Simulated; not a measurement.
**A plane-wave run on YbCdRh**

Input file of the program:

```yaml
crystal:
  lattice:
    - [7.190367, 0.24069, -0.081461]
    - [0.142426, 4.264585, 0.038378]
    - [-0.097511, 0.077635, 8.549605]
  atoms:
    - { symbol: Yb, position: [0.038692, 0.259132, 0.677968] }
    - { symbol: Yb, position: [0.45634, 0.73956, 0.175969] }
    - { symbol: Yb, position: [0.537103, 0.240642, 0.816281] }
    - { symbol: Yb, position: [0.950543, 0.759609, 0.313719] }
    - { symbol: Cd, position: [0.142053, 0.245949, 0.057764] }
    - { symbol: Cd, position: [0.360274, 0.748312, 0.555897] }
    - { symbol: Cd, position: [0.630362, 0.263349, 0.441019] }
    - { symbol: Cd, position: [0.853834, 0.751615, 0.93951] }
    - { symbol: Rh, position: [0.256239, 0.253896, 0.364039] }
    - { symbol: Rh, position: [0.24885, 0.74578, 0.869332] }
    - { symbol: Rh, position: [0.751545, 0.23409, 0.135066] }
    - { symbol: Rh, position: [0.745486, 0.749142, 0.628474] }
kpoints:
  mp_grid: { grid: [3, 4, 2], shift: [0.0, 0.0, 0.0] }
magnetization:
  spin_polarized: false
scf:
  occupations: { method: fermi_dirac }
  lower_state_search: "off"
  max_iter: 200
hamiltonian:
  pseudopotentials: { kind: paw }
  xc: r2scan
basis:
  ecutwfc: 500
  fft_grid_basis: typed
output:
  forces: true
  stress: true
  eigenvalues: true
  bader: true
  populations: true
  elf: true
  write_potential: true
  volumetric_format: npy
  dos:
    e_range: [-12, 8]
    de: 0.05
    projected: { site_lists: { Cd: [Cd], Rh: [Rh], Yb: [Yb] } }
    method: { smearing: { sigma: 0.1, scheme: gaussian } }
checkpoint:
  read: saved_state
```

The run starts from an earlier solution of this cell. 

Output (shortened):

```
Yb: projections on atomic orbitals take those of the free atom [Kr 4d10] 4f14 5s2 5p6 5d0 6s2, of charge +0.00 (hamiltonian.pseudopotentials.projection_atoms); the dataset's partial waves leave at most 1.5e-4 of an orbital's norm unspanned inside its sphere
Pseudopotentials: kind: paw
Pseudopotential: Yb, paw, valence charge 24, recommended cutoff 500 eV (meta_gga), Yb.paw
Pseudopotential: Cd, paw, valence charge 20, recommended cutoff 500 eV (meta_gga), Cd.paw
Pseudopotential: Rh, paw, valence charge 17, recommended cutoff 500 eV (meta_gga), Rh.paw
Functional definition: r2SCAN
  exchange = r2scan_x(k0 = k0, k1 = k1, a1 = a1)
  correlation = r2scan_c
Crystal: 12 atoms, lattice volume = 261.814 Å³
Basis set: ecut = 500 eV, 6651 PW (Γ), exchange–correlation on 216×128×256 points (64 copies of the dense FFT grid, shifted against one another)
Bands: 147, of which v1, the nominal top of the filled ones, is band 122 counted from 1 (121 counted from 0)
Symmetry: 1 space group operations
Space group: P1 (ITA 1), of the structure as read, at distance tolerance 6.4e-5 Å
k-points: 14 of 24 (time reversal used)
Initial density: read from a saved state, or passed on in memory by an earlier SCF of this step, an earlier step, the calling program or the single point that the run made first
Functional: x = r2scan, c = r2scan; τ floored in thin density (d = 2e-4 eV/Å³)
SCF iter   1: F=-113963.3078 eV  Δρ=1.19e-3  dr2=2.24e-3  dr2_τ=4.47e-3
SCF iter   2: F=-113963.1569 eV  Δρ=6.23e-3  dr2=1.22e-1  dr2_τ=1.68e-4  recentre
SCF iter   3: F=-113963.2872 eV  Δρ=2.55e-3  dr2=1.95e-2  dr2_τ=2.45e-4
SCF iter   4: F=-113963.3083 eV  Δρ=1.08e-3  dr2=2.36e-3  dr2_τ=1.78e-4
SCF iter   5: F=-113963.3105 eV  Δρ=6.41e-4  dr2=5.80e-4  dr2_τ=1.17e-4
SCF iter   6: F=-113963.3100 eV  Δρ=5.08e-4  dr2=7.47e-4  dr2_τ=2.06e-5
SCF iter   7: F=-113963.3098 eV  Δρ=5.50e-4  dr2=9.24e-4  dr2_τ=8.22e-6
SCF iter   8: F=-113963.3103 eV  Δρ=3.97e-4  dr2=4.15e-4  dr2_τ=3.57e-6
SCF iter   9: F=-113963.3082 eV  Δρ=7.90e-4  dr2=1.98e-3  dr2_τ=3.89e-6  recentre
SCF iter  10: F=-113963.3106 eV  Δρ=2.72e-4  dr2=1.85e-4  dr2_τ=4.67e-6
…
SCF iter  16: F=-113963.3114 eV  Δρ=8.92e-5  dr2=2.50e-5  dr2_τ=2.22e-7
SCF iter  17: F=-113963.3114 eV  Δρ=5.58e-5  dr2=9.33e-6  dr2_τ=5.85e-8
SCF iter  18: F=-113963.3114 eV  Δρ=4.57e-5  dr2=6.19e-6  dr2_τ=1.38e-8
SCF iter  19: F=-113963.3114 eV  Δρ=2.93e-5  dr2=2.72e-6  dr2_τ=9.92e-9
SCF iter  20: F=-113963.3114 eV  Δρ=2.99e-5  dr2=2.96e-6  dr2_τ=3.06e-9
SCF iter  21: F=-113963.3114 eV  Δρ=2.33e-5  dr2=1.63e-6  dr2_τ=4.48e-9
SCF iter  22: F=-113963.3114 eV  Δρ=1.46e-5  dr2=6.16e-7  dr2_τ=3.52e-9
SCF iter  23: F=-113963.3114 eV  Δρ=1.76e-5  dr2=9.47e-7  dr2_τ=7.68e-10
SCF iter  24: F=-113963.3114 eV  Δρ=7.34e-6  dr2=1.73e-7  dr2_τ=5.34e-10
SCF iter  25: F=-113963.3114 eV  Δρ=5.18e-6  dr2=7.51e-8  dr2_τ=5.98e-10
Free energy (F): -113963.3114 eV
Harris-Foulkes:  -113963.3114 eV  (|F-HF|=8.40e-8)
Internal energy: -113962.7058 eV  (E = F + TS)
E sigma→0 (E₀):  -113963.0086 eV
Entropy (-TS):   -0.6056 eV (-50.470 meV/atom)
Fermi energy:    14.8062 eV
--- Per-component energies (eV) ---
  E_band       = -2060.9701
  E_kinetic    = 5759.1007
  E_local      = -42074.2828  (includes V_loc(G=0)·N_el)
  E_nonlocal   = 3702.8121
  E_hartree    = 18164.7110
  E_xc         = -2193.3305
  E_vxc        = -3174.8089  (∫ρ·V_xc dr)
  E_paw        = -60267.0666  (= ΣΔE_a)
  E_vpaw       = -2818.2164  (= ΣTr[D̂ρ^β])
  E_aug_tail   = 0.0026  (compensation charges beyond the density's cutoff)
  E_vtau       = 214.9927  (kinetic-family band-sum trace: ∫τ·v_τ [+ j·A + Jᵃ·Aᵃ] dr)
  E_ewald      = -37054.3104
  E_core_change = -0.3421  (= ΣΔE_core)
  E_smearing   = -0.6056  (= −TS)
--- Forces (eV/Å), atoms counted from 1 ---
  atom   1  Yb    -0.0856    -0.0929    -0.2099
  atom   2  Yb     0.1475     0.0780    -0.1631
  atom   3  Yb    -0.1079     0.1271     0.2424
  atom   4  Yb     0.3697    -0.2326     0.4197
  atom   5  Cd    -0.2092     0.1114    -0.0888
  atom   6  Cd    -0.2011     0.0189     0.1166
  atom   7  Cd     0.3284    -0.1719    -0.0479
  atom   8  Cd     0.1725    -0.2469    -0.0384
  atom   9  Rh    -0.2301     0.1168     0.0571
  atom  10  Rh    -0.1708    -0.0176    -0.1559
  atom  11  Rh     0.0083     0.3241    -0.1725
  atom  12  Rh    -0.0217    -0.0144     0.0406
--- Stress (GPa, compression-positive) ---
       -3.8211      -2.1607       0.9135
       -2.1607      -4.4270      -0.6175
        0.9135      -0.6175      -3.6176
  P = ⅓ Tr σ = -3.9552 GPa (-39.552 kbar)
--- Löwdin populations: 12 sites ---
  site symbol       q [e]
     0     Yb     24.3495
     1     Yb     24.3936
     2     Yb     24.3868
     3     Yb     24.3637
     4     Cd     18.8428
     5     Cd     18.8467
     6     Cd     18.8436
     7     Cd     18.8465
     8     Rh     17.4836
     9     Rh     17.4604
    10     Rh     17.4577
    11     Rh     17.4779
  spilling = 0.0051 (of n_electrons = 244.0000)
```

Origin: a cell with some sites substituted, so it need not be a known compound. Caveats: no spin polarisation, so a magnetic state may lie lower; the k mesh is coarse if the cell is a metal; f levels without a U or exact exchange are poorly placed.

Time and hardware: the run behind this (12 atoms in its input) took 6.5 min of wall time on 2 threads (processor not recorded). The program was a development build.
